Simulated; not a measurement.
# Structures of Li$_{3}$Fe: which is lowest?

Plane-wave DFT with scalar-relativistic PAW potentials, cutoff 420 eV, Γ-centred meshes chosen by cell and gap, Gaussian smearing with energies taken to zero width. Every cell was relaxed (cell and atoms) in a run of its own, within the symmetry of its start. Functional: PBE.

Relaxed structures (starts from databases or built by putting these elements on another compound's sites):
A. P6_3/mmc, 8 atoms in the computed cell, a = 4.536 Å, c = 7.965 Å; sites (symmetry × multiplicity) Li -6m2 × 2 + 3m. × 4, Fe -6m2 × 2; start: built
B. Pm-3n, 8 atoms in the computed cell, a = 5.020 Å; sites (symmetry × multiplicity) Li -4m.2 × 6, Fe m-3. × 2; start: built
C. P6_3/mmc, 8 atoms in the computed cell, a = 5.575 Å, c = 4.567 Å; sites (symmetry × multiplicity) Li mm2 × 6, Fe -6m2 × 2; start: built

Problem. Rank them by energy. Could pressure change the order?

Solution.
| structure | group | E − E(lowest) (meV/atom) | V (Å³/atom) | gap on mesh (eV) |
| --- | --- | --- | --- | --- |
| C | P6_3/mmc | 0.0 | 15.37 | 0.00 |
| B | Pm-3n | 18.1 | 15.81 | 0.00 |
| A | P6_3/mmc | 102 | 17.74 | 0.00 |

C is lowest, 18 meV/atom under B. The lowest is also the densest of these, so pressure wouldn't bring one of the others in at first order. Other structures may lie lower than all of these, and vibrations aren't counted.

Only parallel moments were tried here. Magnetic cells started from one order each; another order can shift an energy by tens of meV per atom.

Timing: 3 timed runs behind this (PBE cell relaxation; inputs of 8 atoms) needed 85 s to 3.9 min of wall time each, on one thread of Arm Neoverse V1 or Arm Neoverse V2. Launch command: `dft run input.yaml --threads 1 --pin off --max-ram 2560MiB --backend cpu --events-out ev --progress --plain --runs-dir out`. The hosts were shared, so the times are rough. The program was a development build.
